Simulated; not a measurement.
Computed with an electronic-structure code, DFT PBE, scalar-relativistic, plane waves, PAW. All cells share a 420 eV cutoff and Γ-centred k meshes spaced about 0.3 Å⁻¹ or finer (0.25 for metals, 2π included). No spin polarisation in the final relaxations.

These are static total energies at zero pressure. All come from trial cells, and lower structures may exist.

Problem. Order these relaxed structures of LiZr₄N by energy, lowest first, with the energy over the lowest of them.
A.

```
Li Zr N
1.0
    -3.83833    3.83833    1.89930
     3.83833   -3.83833    1.89930
     3.83833    3.83833   -1.89930
Li Zr N
1 4 1
Direct
  0.00000 0.00000 0.00000
  0.42035 0.77510 0.19545
  0.57965 0.22490 0.80455
  0.77510 0.57965 0.35475
  0.22490 0.42035 0.64525
  0.50000 0.50000 0.00000
```

B.

```
Li Zr N
1.0
     1.59110    0.91862   13.55184
    -1.59110    0.91862   13.55184
     0.00000   -1.83725   13.55184
Li Zr N
1 4 1
Direct
  0.00000 0.00000 0.00000
  0.40146 0.40146 0.40146
  0.80110 0.80110 0.80110
  0.19890 0.19890 0.19890
  0.59854 0.59854 0.59854
  0.50000 0.50000 0.50000
```

C.

```
Li Zr N
1.0
     3.19899    0.00000    0.00000
    -1.59949    2.77041    0.00000
     0.00000    0.00000   13.42290
Li Zr N
1 4 1
Direct
  0.00000 0.00000 0.00000
  0.66667 0.33333 0.40169
  0.33333 0.66667 0.59831
  0.66667 0.33333 0.79623
  0.33333 0.66667 0.20377
  0.00000 0.00000 0.50000
```

Solution. C (0 meV/atom), B (20 meV/atom), A (81 meV/atom). Forms: C P-3m1; B R-3m; A I4/m. Counting Li or Zr atoms around N (for each partner element, those within 1.25 times its shortest distance or 1.15 times the sum of covalent radii, where it is the nearest in units of that sum or under 1.3): C has N 6; B has N 6; A has N 6.

A magnetic state wasn't ruled out in cells without spin, among them R-3m. With atoms moved at random, P-3m1 came back. Without a clear test, and held by symmetry: R-3m and I4/m. Some types were kept out of the candidates beforehand, so the set may lack a known form.

Timing: 6 of the runs behind this (PBE cell relaxation; inputs of 6 atoms) needed 32 s to 9.9 min of wall time each (median 2.3 min), on one thread of AMD EPYC (Zen 3). Launch command: `dft run input.yaml --threads 1 --pin off --max-ram 2560MiB --backend cpu --events-out ev --progress --plain --runs-dir out`. The hosts were shared with other jobs. The program was a development build.
